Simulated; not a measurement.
**What a trial cell of Ta₂Cu relaxes into**

These are results of an electronic-structure code, DFT PBE, scalar-relativistic, plane waves, PAW, not measurements. Cutoff 420 eV, Γ-centred k mesh, Gaussian smearing, no spin polarisation in the final step.

Ta₂Cu was placed on the beta-cristobalite structure type (Fd-3m, No. 227), with Cu in place of Si, Ta in place of O, at a guessed volume.

```yaml
crystal:
  lattice:
    - [0.00000, 3.96123, 3.96123]
    - [3.96123, 0.00000, 3.96123]
    - [3.96123, 3.96123, 0.00000]
  atoms:
    - { symbol: Ta, position: [0.62500, 0.62500, 0.62500] }
    - { symbol: Ta, position: [0.12500, 0.62500, 0.62500] }
    - { symbol: Ta, position: [0.62500, 0.62500, 0.12500] }
    - { symbol: Ta, position: [0.62500, 0.12500, 0.62500] }
    - { symbol: Cu, position: [0.50000, 0.50000, 0.50000] }
    - { symbol: Cu, position: [0.75000, 0.75000, 0.75000] }
```

Steps on the 4×4×4 mesh (6 atoms). 12 of 12 steps are shown, and the free energy counts from the last. Trial steps that were taken back and renewals of the plane-wave basis can be among the rows.

```tsv
step	ΔF (meV/atom)	V (Å³/atom)	P (GPa)
1	8805.9	20.72	196.77
2	5674.0	23.90	126.16
3	3464.2	27.39	80.04
4	1984.4	31.20	46.86
5	1108.2	35.36	22.31
6	774.0	39.98	1.87
7	771.5	40.47	-0.02
8	334.0	40.47	12.97
9	125.4	43.92	6.85
10	12.2	48.56	1.53
11	4.4	50.07	0.27
12	0.0	50.07	0.39
```

A final relaxation ran on a 6×6×6 mesh. The relaxed crystal, Fd-3m (No. 227):

```
Ta Cu
1.0
     0.00000    5.33585    5.33585
     5.33585    0.00000    5.33585
     5.33585    5.33585    0.00000
Ta Cu
4 2
Cartesian
  6.6698 6.6698 6.6698
  6.6698 4.0019 4.0019
  4.0019 4.0019 6.6698
  4.0019 6.6698 4.0019
  5.3359 5.3359 5.3359
  8.0038 8.0038 8.0038
```

```yaml
Volume_per_atom: 50.64 Å³
Density: 4.65 g/cm³
Energy_over_the_elements: 3.87 eV/atom
Gap_on_the_6×6×6_mesh: 0 eV (a metal)
```

Energies over the elements count from the elements' standard structures at the same level, with no empirical corrections.

The final run used a 6×6×6 mesh on its 6-atom cell and 0.10 eV smearing. For metals, differences of a few meV/atom aren't resolved. Spin–orbit coupling is left out.

Symmetry constrained the relaxation, so the result can be a saddle point.

Cost: 3 runs of about 2.6 core-minutes in all, on Arm Neoverse V2 (shared hosts).